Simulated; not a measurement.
Theory: DFT PBE, scalar-relativistic, plane waves, PAW, and for the lanthanide a 4f-in-core norm-conserving potential. Settings: cutoff 770 eV, Γ-centred meshes spaced at most about 0.3 Å⁻¹, and about 0.25 Å⁻¹ or finer for metals (2π included), Gaussian smearing. No spin polarisation.

All energies are static (0 K, no zero-point motion).

Question: Order these relaxed structures of Er₃Se by energy, lowest first, with the energy over the lowest of them.
A.

```xyz
4
Lattice="0.0000 3.7416 3.7416 3.7416 0.0000 3.7416 3.7416 3.7416 0.0000" Properties=species:S:1:pos:R:3 pbc="T T T"
Er    1.8708    1.8708    1.8708
Er    5.6123    5.6123    5.6123
Er    3.7416    3.7416    3.7416
Se    0.0000    0.0000    0.0000
```

B.

```xyz
4
Lattice="5.8418 0.0000 0.0000 -2.9209 5.0592 0.0000 0.0000 0.0000 5.3429" Properties=species:S:1:pos:R:3 pbc="T T T"
Er    0.0000    3.3728    2.6715
Er    2.9209    1.6864    2.6715
Er    0.0000    0.0000    2.6715
Se    0.0000    0.0000    0.0000
```

C.

```xyz
4
Lattice="3.5549 0.0000 0.0000 0.0000 3.5549 0.0000 0.0000 0.0000 8.3834" Properties=species:S:1:pos:R:3 pbc="T T T"
Er    1.7775    1.7775    6.6157
Er    0.0000    0.0000    4.1917
Er    1.7775    1.7775    1.7677
Se    0.0000    0.0000    0.0000
```

D.

```xyz
4
Lattice="4.6501 0.0000 0.0000 0.0000 4.6501 0.0000 0.0000 0.0000 4.6501" Properties=species:S:1:pos:R:3 pbc="T T T"
Er    0.0000    2.3250    2.3250
Er    2.3250    0.0000    2.3250
Er    2.3250    2.3250    0.0000
Se    0.0000    0.0000    0.0000
```

Answer: C (0 meV/atom), D (342 meV/atom), A (561 meV/atom), B (912 meV/atom). Forms: C P4/mmm; D Pm-3m; A BiF3 (D0_3) type, Fm-3m; B P6/mmm. Counting Er atoms around Se (those within 1.25 times the shortest such distance or 1.15 times the sum of covalent radii, 1.27 where that leaves under three; a plus sign parts nearer from farther groups): C has Se 8; D has Se 12; A has Se 8+6; B has Se 2. All come from invented guesses.

In P4/mmm, Pm-3m, Fm-3m, P6/mmm an odd number of valence electrons (the lanthanide is held trivalent, its 4f shell in the core) allows no gap without spin; another valence of the lanthanide, a larger cell or a magnetic state could open one. Cells relaxed within their symmetry can be saddle points. Some structure types and database cells were kept out of the candidates from the start, so a known form may be missing.

The lanthanide is trivalent by construction, without f bands, f moments or other valences.
